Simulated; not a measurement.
Structure search for Ba3As2

Computed with DFT PBE, scalar-relativistic, plane waves, PAW. Settings: cutoff 420 eV, Γ-centred meshes spaced at most about 0.3 Å⁻¹, and about 0.25 Å⁻¹ or finer for metals (2π included), Gaussian smearing. No spin polarisation.

Formation energies are uncorrected and refer to the elements' standard structures at the same level.

These are static total energies at zero pressure. The comparison covers the computed candidates alone. The k mesh leaves some 4 meV/atom of noise in the energy of each metallic cell. Kohn–Sham gaps at this level usually fall short of measured ones. The zero gap of P6_3/mmc may come from the functional, which often closes small gaps. The reference form of As is held partly by dispersion forces, which this level lacks.

Invented guesses were relaxed alike, and ends that match in structure were merged. ΔE counts from the first row. Coordination counts As atoms around Ba (those within 1.25 times the shortest such distance or 1.15 times the sum of covalent radii; a plus sign parts nearer from farther groups; a slash parts the counts of unlike sites). The ends were matched against large subsets of the Crystallography Open Database and the Materials Project, so a missing match doesn't prove that a structure is unreported.

```csv
#,reached from,type and space group,atoms,Å³/atom,coordination,ΔE (meV/atom),gap on mesh (eV),in databases
1,"Mg2C3 type (C2/m), changed on relaxing",P-3m1 (No. 164),5,38.5,Ba 4+1/6,0,0.41,no match
2,In2S3 type (R-3c),"anti-corundum, R-3c (No. 167)",10,44.3,Ba 4,5,0.69,no match
3,Y3Au2 type (P4/mbm),P4/mbm (No. 127),10,36.3,Ba 4/6,85,0.00,no match
4,random cell,R32 (No. 155),5,44.6,Ba 4,112,0.50,no match
5,random cell,P6_3/mmc (No. 194),10,44.9,Ba 3/6,121,0.00,no match
```

The lowest: Space group P-3m1 (No. 164), trigonal, a = 5.588 Å, c = 7.120 Å. Ba on a site of symmetry 3m is surrounded by 4 As at 3.29–3.41 Å, 1 As at 3.71 Å, 3 Ba at 3.89 Å and 3 Ba at 4.25 Å; Ba on a site of symmetry -3m has 6 As at 3.57 Å and 6 Ba at 3.89 Å; As has 8 Ba at 3.29–3.71 Å. Its energy over the elements is −1.084 eV/atom. Whether it is stable depends on the other phases of the system, which aren't compared here. An observed structure of this formula, if there is one, may be missing.

```
Ba As
1.0
     5.58752    0.00000    0.00000
    -2.79376    4.83894    0.00000
     0.00000    0.00000    7.12036
Ba As
3 2
Direct
  0.66667 0.33333 0.80612
  0.33333 0.66667 0.19388
  0.00000 0.00000 0.50000
  0.33333 0.66667 0.71556
  0.66667 0.33333 0.28444
```

The second: Space group R-3c (No. 167), trigonal, a = 8.356 Å, c = 21.968 Å. Around Ba lie 4 As at 3.26–3.36 Å; As is surrounded by 6 Ba at 3.26–3.36 Å. Counting As atoms around Ba, the first has Ba 4+1/6 and the second has Ba 4. Cells relaxed within their symmetry can be saddle points.

```cif
data_structure
_symmetry_space_group_name_H-M 'P 1'
_symmetry_Int_Tables_number 1
_cell_length_a 8.7690
_cell_length_b 8.7690
_cell_length_c 8.7690
_cell_angle_alpha 56.910
_cell_angle_beta 56.910
_cell_angle_gamma 56.910
_cell_volume 442.82
loop_
_atom_site_label
_atom_site_type_symbol
_atom_site_fract_x
_atom_site_fract_y
_atom_site_fract_z
_atom_site_occupancy
Ba1 Ba 0.54375 0.95625 0.25000 1
Ba2 Ba 0.25000 0.54375 0.95625 1
Ba3 Ba 0.95625 0.25000 0.54375 1
Ba4 Ba 0.45625 0.04375 0.75000 1
Ba5 Ba 0.75000 0.45625 0.04375 1
Ba6 Ba 0.04375 0.75000 0.45625 1
As1 As 0.35447 0.35447 0.35447 1
As2 As 0.14553 0.14553 0.14553 1
As3 As 0.64553 0.64553 0.64553 1
As4 As 0.85447 0.85447 0.85447 1
```

Some types were kept out of the candidates beforehand, so the set may lack a known form.
